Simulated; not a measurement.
## C started midway between two neighbours in zincblende AlN, 65 atoms, charge −1

All numbers come from an electronic-structure code (PAW, plane waves, no spin–orbit coupling) at the single k point (¼, ¼, ¼) without its symmetry partners. The atoms were relaxed with PBEsol in a fixed cell; other functionals are single points on those atoms unless said otherwise. The valence top and gap of the host come from its small cell on a dense mesh, with the band extrema sought between the mesh points, lined up by the mean potential, PBEsol gap 3.19 eV, HSE06 gap 4.55 eV. The charge correction uses an assumed dielectric constant of 8.5.

Cell: a = 8.755 Å, b = 8.755 Å, c = 8.755 Å, α = 90.00°, β = 90.00°, γ = 90.00°.

Nearest atoms after relaxation, from the placed atom (for vacancies from the middle of the vacant sites): N at 1.37 Å, Al at 1.83 Å, Al at 1.97 Å, Al at 1.97 Å, N at 2.64 Å, N at 2.79 Å, N at 2.79 Å, Al at 2.81 Å.

Chemical potentials μ are those of reference phases of the elements at zero temperature by the same functional (the usual solids, diamond for C, grey Sn, and the molecules H2, N2, O2, F2, Cl2, Br2 and S8).

```csv
functional,E(defect) − E(host) − Σ nμ + q·E_VBM (eV),monopole (eV),alignment (eV),formation energy at E_F = VBM (eV),moment (μB),"wall time, shared host"
PBEsol,9.62,0.27,-0.09,9.80,1.0,2 min on 7 threads of Neoverse-V2 (relaxation)
```

Estimate the formation energy and moment that HSE06 gives on these atoms.

10.95 eV at E_F = VBM (10.76 eV before the monopole term 0.27 eV and the alignment -0.08 eV), moment 1.0 μB.

How does the monopole term follow by hand for this cubic cell?

q²·α·e²/(4πε₀)/(2εL) with the Madelung constant α = 2.837 and e²/4πε₀ = 14.40 eV·Å: 1 × 2.837 × 14.40 / (2 × 8.5 × 8.755) = 0.27 eV.

HSE06 one-electron levels near the gap (the ten most localised at most), from the host's valence top, not corrected for the charge's images:

| level (eV) | spin | filling | atoms sharing it | element of the atom with most weight |
| --- | --- | --- | --- | --- |
| -0.30 | up | 1.00 | 33.8 | spread |
| -0.28 | down | 1.00 | 34.8 | spread |
| -0.26 | up | 1.00 | 35.8 | spread |
| -0.25 | down | 1.00 | 35.5 | spread |
| -0.12 | down | 1.00 | 36.6 | spread |
| 0.34 | up | 1.00 | 9.3 | N |
| 0.59 | down | 1.00 | 9.0 | N |
| 2.68 | up | 1.00 | 4.5 | C |
| 2.83 | up | 1.00 | 5.9 | C |
| 3.08 | down | 1.00 | 6.3 | C |

All elements are taken at their own reference at once; growth conditions shift these energies, within the limits that competing phases set.

One k point and a cell of this size can leave errors of several tenths of an eV in such numbers.
